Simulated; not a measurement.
## Relaxing CoAs3

The calculation used an electronic-structure code, DFT PBE, scalar-relativistic, plane waves, PAW. Cutoff 420 eV, Γ-centred k mesh, Gaussian smearing, collinear spin, first started from parallel moments.

The start puts CoAs3 on the sites of a reported Cu3Pd cell (P4/mmm, No. 123), with Co in place of Pd, As in place of Cu, at a guessed volume.

```yaml
crystal:
  lattice:
    - [4.08387, 0.00000, 0.00000]
    - [0.00000, 4.08387, 0.00000]
    - [0.00000, 0.00000, 4.04190]
  atoms:
    - { symbol: Co, position: [0.00000, 0.00000, 0.00000] }
    - { symbol: As, position: [0.00000, 0.50000, 0.50000] }
    - { symbol: As, position: [0.50000, 0.00000, 0.50000] }
    - { symbol: As, position: [0.50000, 0.50000, 0.00000] }
```

Cell and atoms relax at zero pressure; the relaxation can't lower the symmetry of the start.

Formation energies are uncorrected and refer to the elements' standard structures at the same level.

(1) Which crystal results?

(2) What are its volume, energy, gap and moment?

Answers

(1) It ends in Pm-3m (No. 221). The result has the Cu3Au (L1_2) structure. Conventional cell: a = 4.047 Å. Co is coordinated by 12 As at 2.86 Å; As is coordinated by 4 Co at 2.86 Å and 8 As at 2.86 Å.

Space group Pm-3m (No. 221). a = 4.047 Å, b = 4.047 Å, c = 4.047 Å, α = 90.00°, β = 90.00°, γ = 90.00°
```
atom site symmetry x y z
  Co    1a m-3m  0.0000  0.0000  0.0000
  As    3c    4/mm.m  0.0000  0.5000  0.5000
```

(2) The volume per atom is 16.57 Å³, the density is 7.11 g/cm³ and the energy over the elements is 0.54 eV/atom. The gap on the 12×12×12 mesh is 0 eV (a metal). The net moment per atom is 0.00 μB and the largest site moment is 0.00 μB.

The final run used a 12×12×12 mesh on its 4-atom cell and 0.10 eV smearing. The k mesh leaves about 4 meV/atom of noise in metals. Symmetry constrained the relaxation, so the result can be a saddle point.

Timing: 4 timed runs behind this (inputs of 2 to 4 atoms) took 16 s to 22 min of wall time each, on one thread (processor not recorded). For example: PBE single point, 45 s; PBE cell relaxation, 22 min. Launch command of the longest: `dft run input.yaml --threads 1 --pin off --max-ram 2560MiB --backend cpu --events-out ev --progress --plain --runs-dir out`. The times give a sense of scale, and aren't a controlled comparison. The program was a development build.
